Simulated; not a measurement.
What a trial cell of TiAs2 relaxes into

Theory: DFT PBE, scalar-relativistic, plane waves, PAW. Cutoff 420 eV, Γ-centred k mesh, Gaussian smearing, no spin polarisation in the final step.

TiAs2 was placed on the cadmium chloride structure type (R-3m, No. 166), with Ti in place of Cd, As in place of Cl, at a guessed volume.

```yaml
crystal:
  lattice:
    - [1.77049, 1.02219, 5.34734]
    - [-1.77049, 1.02219, 5.34734]
    - [0.00000, -2.04439, 5.34734]
  atoms:
    - { symbol: Ti, position: [0.00000, 0.00000, 0.00000] }
    - { symbol: As, position: [0.75000, 0.75000, 0.75000] }
    - { symbol: As, position: [0.25000, 0.25000, 0.25000] }
```

Steps on the 6×6×6 mesh (3 atoms). 12 of 13 steps are shown, and the free energy counts from the last. Trial steps that were taken back and renewals of the plane-wave basis can be among the rows.

| step | ΔF (meV/atom) | V (Å³/atom) | P (GPa) | largest force component (eV/Å) |
| --- | --- | --- | --- | --- |
| 1 | 207.7 | 19.36 | 12.57 | 1.680 |
| 2 | 83.2 | 19.84 | 1.64 | 0.190 |
| 3 | 79.8 | 20.03 | 0.29 | 0.078 |
| 4 | 72.2 | 19.92 | -1.26 | 0.153 |
| 5 | 55.1 | 19.76 | -1.67 | 0.255 |
| 6 | 30.7 | 19.51 | -1.30 | 0.178 |
| 8 | 25.4 | 18.88 | 2.37 | 0.341 |
| 9 | 6.8 | 19.17 | 0.26 | 0.045 |
| 10 | 6.6 | 19.25 | -0.01 | 0.024 |
| 11 | 0.9 | 19.25 | 0.56 | 0.023 |
| 12 | 0.0 | 19.37 | 0.15 | 0.015 |
| 13 | 0.0 | 19.37 | 0.15 | 0.015 |

A final relaxation ran on a 12×12×12 mesh. The relaxed crystal, R-3m (No. 166):

Space group R-3m:H (No. 166). a = 4.090 Å, b = 4.090 Å, c = 12.101 Å, α = 90.00°, β = 90.00°, γ = 120.00°
```csv
atom,site,symmetry,x,y,z
Ti,3a,-3m,0.0000,0.0000,0.0000
As,6c,3m,0.0000,0.0000,0.7653
```

```json
{
 "Volume per atom": "19.48 Å³",
 "Density": "5.62 g/cm³",
 "Energy over the elements": "-0.26 eV/atom",
 "Gap on the 12×12×12 mesh": "0 eV (a metal)"
}
```

The zero of energy is the elements' standard structures at the same level; no fitted shifts are applied.

The final run used a 12×12×12 mesh on its 3-atom cell and 0.10 eV smearing. The k mesh leaves about 4 meV/atom of noise in metals.

A structure relaxed within its symmetry needn't be a true minimum.

Cost: 3 runs of about 1.9 core-minutes in all, on Intel Xeon Platinum 8488C (Sapphire Rapids) (shared hosts).